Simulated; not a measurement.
# LaC2 (CaC2 type): equation of state

One table from this session's results is given with a row withheld; the runs are named, their logs left out.

Program: an electronic-structure code. Level of theory: DFT PBE, scalar-relativistic, plane waves, PAW. These are calculated values, not measurements.

2 further runs of the same task are left out: 2 that didn't finish.

## The structure to begin with

The structure is tetragonal, space group I4/mmm (No. 139). The conventional cell has a = 3.953 Å, b = 3.953 Å, c = 6.571 Å, α = 90.00°, β = 90.00°, γ = 90.00°. La (site symmetry 4/mmm) is surrounded by 10 C at 2.64 to 2.87 Å. C (site symmetry 4mm) has 1 C at 1.30 Å as nearest neighbours.

Coordinates:

```cif
data_structure
_symmetry_space_group_name_H-M 'P 1'
_symmetry_Int_Tables_number 1
_cell_length_a 4.3137
_cell_length_b 4.3137
_cell_length_c 4.3137
_cell_angle_alpha 125.461
_cell_angle_beta 125.461
_cell_angle_gamma 80.776
_cell_volume 51.34
loop_
_atom_site_label
_atom_site_type_symbol
_atom_site_fract_x
_atom_site_fract_y
_atom_site_fract_z
_atom_site_occupancy
La1 La 0.00000 0.00000 0.00000 1
C1 C 0.40145 0.40145 0.00000 1
C2 C 0.59855 0.59855 0.00000 1
```

An earlier run at PBE left this cell at 17.112 Å³/atom and 0.00 GPa (12×12×12 mesh).

Volume factors to run: 0.980, 1.020, 0.960, 1.040, 1.070, 1.100, 0.945.

Set-up of the first run:

The input, input.yaml:

```yaml
crystal:
  lattice:
    - [-1.9631487146, 1.9631487146, 3.2635651049]
    - [1.9631487146, -1.9631487146, 3.2635651049]
    - [1.9631487146, 1.9631487146, -3.2635651049]
  atoms:
    - { symbol: La, position: [0.0, 0.0, 0.0] }
    - { symbol: C, position: [0.4014501725, 0.4014501725, 0.0] }
    - { symbol: C, position: [0.5985498275, 0.5985498275, 0.0] }
basis:
  ecutwfc: 420
  ecutrho_ratio: 4
kpoints:
  mp_grid: { grid: [12, 12, 12] }
hamiltonian:
  xc: pbe
scf:
  occupations: { method: gaussian, width: 0.05 }
output:
  forces: true
  stress: true
  eigenvalues: true
relax:
  f_tol: 0.01
  max_steps: 40
  cell: { stress_tol: 0.1, fix: [volume] }
```

Run with:

```sh
dft run input.yaml --threads 2 --pin off --max-ram 3072MiB --backend cpu --events-out ev --progress --plain --runs-dir out
```

Among the steps run: At 0.980 of the relaxed volume; Volume × 1.020; Volume × 0.960; Scaling the volume by 1.040; At 1.070 of the relaxed volume; At 1.100 of the relaxed volume; Volume × 0.945.

One table of the session follows, with a row left open; its other results are not shown here.

It belongs to the step «Energy and pressure against volume». 

```
volume (Å³/atom)  energy (meV/atom)  pressure (GPa)
          16.171              15.76            5.66
          16.428               8.09            3.94
          16.770               1.95            1.85
          17.112               0.00            0.00
          17.455                  ?               ?
          17.797               6.98           -3.15
          18.310              20.23           -5.07
          18.824              39.13           -6.68
```

Estimate the missing values for volume (Å³/atom) = 17.455.

Worked estimate for «energy (meV/atom)». A straight line through the neighbours (17.112, 0.00) and (17.797, 6.98) gives 0.00 + (6.98 − 0.00) × (17.455 − 17.112) / (17.797 − 17.112) = 3.50; a parabola fitted to 4 rows on both sides gives 1.89.

The run gave: energy (meV/atom): 1.83; pressure (GPa): -1.67. In «energy (meV/atom)» the line misses by +1.67 and the parabola by +0.06.

Wall times with 3 atoms in the input, where recorded: PBE fixed-volume relaxation (7 runs), 20 to 24 s each; PBE single point, 33 s. They ran on 2 threads of Intel Xeon Platinum 8175M (Skylake/Cascade Lake). This isn't a like-for-like benchmark. The hosts were shared, and the program was a development build.
